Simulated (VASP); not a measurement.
# Ga₂₇As₂₆: relaxation of the atoms

Ga₂₇As₂₆, defect, 53 atoms in the cell. PBE; PAW potentials As, Ga_d (PBE set).

## Input

INCAR:
```
SYSTEM = Ga27As26
GGA      = PE             ! functional
PREC     = Normal         ! precision mode
ENCUT    = 350            ! plane-wave cutoff, eV
EDIFF    = 1E-6           ! SCF threshold, eV
ISMEAR   = 0              ! smearing method
SIGMA    = 0.02           ! smearing width, eV
LREAL    = Auto         
LASPH    = .True.         ! aspherical terms in the spheres
ALGO     = Normal         ! electronic algorithm
NELM     = 100            ! most SCF steps
IBRION   = 2              ! ionic algorithm
NSW      = 80             ! ionic steps
EDIFFG   = -0.02          ! ionic threshold
ISIF     = 2              ! what is computed and relaxed
NCORE    = 2            
LWAVE    = .False.        ! write WAVECAR
LCHARG   = .False.        ! write CHGCAR
ISPIN    = 2              ! spin polarisation
MAGMOM   = 0 0 0 0 0 0 0 0 0 0 0 0 0 0 0 0 0 0 0 0 0 0 0 0 0 0 0 0 0 0 0.25 0 0 0 0 0 0.25 0 0.25 0.25 0 0 0 0 0 0 0 0 0 0 0 0 0 ! initial moments
LORBIT   = 11             ! projections on sites
NUPDOWN  = 1              ! fixed moment
```

KPOINTS:
```
k-points
0
Gamma
  1 1 1
```

POSCAR:
```
Ga27As26
1.0
    0.0000000000      8.4805500000      8.4805500000
    8.4805500000      0.0000000000      8.4805500000
    8.4805500000      8.4805500000      0.0000000000
As Ga
26 27
Direct
    0.2500000000      0.2500000000      0.5833330000
    0.2500000000      0.2500000000      0.9166670000
    0.2500000000      0.5833330000      0.2500000000
    0.2500000000      0.5833330000      0.5833330000
    0.2500000000      0.5833330000      0.9166670000
    0.2500000000      0.9166670000      0.2500000000
    0.2500000000      0.9166670000      0.5833330000
    0.2500000000      0.9166670000      0.9166670000
    0.5833330000      0.2500000000      0.2500000000
    0.5833330000      0.2500000000      0.5833330000
    0.5833330000      0.2500000000      0.9166670000
    0.5833330000      0.5833330000      0.2500000000
    0.5833330000      0.5833330000      0.5833330000
    0.5833330000      0.5833330000      0.9166670000
    0.5833330000      0.9166670000      0.2500000000
    0.5833330000      0.9166670000      0.5833330000
    0.5833330000      0.9166670000      0.9166670000
    0.9166670000      0.2500000000      0.2500000000
    0.9166670000      0.2500000000      0.5833330000
    0.9166670000      0.2500000000      0.9166670000
    0.9166670000      0.5833330000      0.2500000000
    0.9166670000      0.5833330000      0.5833330000
    0.9166670000      0.5833330000      0.9166670000
    0.9166670000      0.9166670000      0.2500000000
    0.9166670000      0.9166670000      0.5833330000
    0.9166670000      0.9166670000      0.9166670000
    0.0000000000      0.0000000000      0.0000000000
    0.0000000000      0.0000000000      0.3333330000
    0.0000000000      0.0000000000      0.6666670000
    0.0000000000      0.3333330000      0.0000000000
    0.0035670000      0.3334150000      0.3306500000
    0.0000000000      0.3333330000      0.6666670000
    0.0000000000      0.6666670000      0.0000000000
    0.0000000000      0.6666670000      0.3333330000
    0.0000000000      0.6666670000      0.6666670000
    0.3333330000      0.0000000000      0.0000000000
    0.3333640000      0.0006850000      0.3330350000
    0.3333330000      0.0000000000      0.6666670000
    0.3356020000      0.3351860000      0.0007160000
    0.3335670000      0.3333670000      0.3360860000
    0.3333330000      0.3333330000      0.6666670000
    0.3333330000      0.6666670000      0.0000000000
    0.3333330000      0.6666670000      0.3333330000
    0.3333330000      0.6666670000      0.6666670000
    0.6666670000      0.0000000000      0.0000000000
    0.6666670000      0.0000000000      0.3333330000
    0.6666670000      0.0000000000      0.6666670000
    0.6666670000      0.3333330000      0.0000000000
    0.6666670000      0.3333330000      0.3333330000
    0.6666670000      0.3333330000      0.6666670000
    0.6666670000      0.6666670000      0.0000000000
    0.6666670000      0.6666670000      0.3333330000
    0.6666670000      0.6666670000      0.6666670000
```

Commands:
```
cat potpaw_PBE.64/As/POTCAR potpaw_PBE.64/Ga_d/POTCAR > POTCAR
mpirun -np 4 vasp_gam > vasp.out
```

## Result

- Ionic steps: 12
- SCF steps in all: 81

Ionic steps:

| Step | Energy (eV) | Largest force (eV/A) | SCF steps |
|---|---|---|---|
| 1 | -201.84949 | 0.4397 | 18 |
| 2 | -201.92898 | 0.1622 | 10 |
| 3 | -201.93401 | 0.0861 | 7 |
| 4 | -201.93403 | 0.0865 | 4 |
| 5 | -201.93833 | 0.0711 | 7 |
| 6 | -201.93963 | 0.0590 | 7 |
| 7 | -201.93971 | 0.0571 | 4 |
| 8 | -201.94058 | 0.0406 | 6 |
| 9 | -201.94067 | 0.0312 | 4 |
| 10 | -201.94101 | 0.0254 | 5 |
| 11 | -201.94113 | 0.0224 | 4 |
| 12 | -201.94125 | 0.0177 | 5 |

VASP 6.6.1 took 957 s on 4 cores (Intel Xeon Platinum 8259CL @ 2.50GHz (Skylake/Cascade Lake)), a shared host.
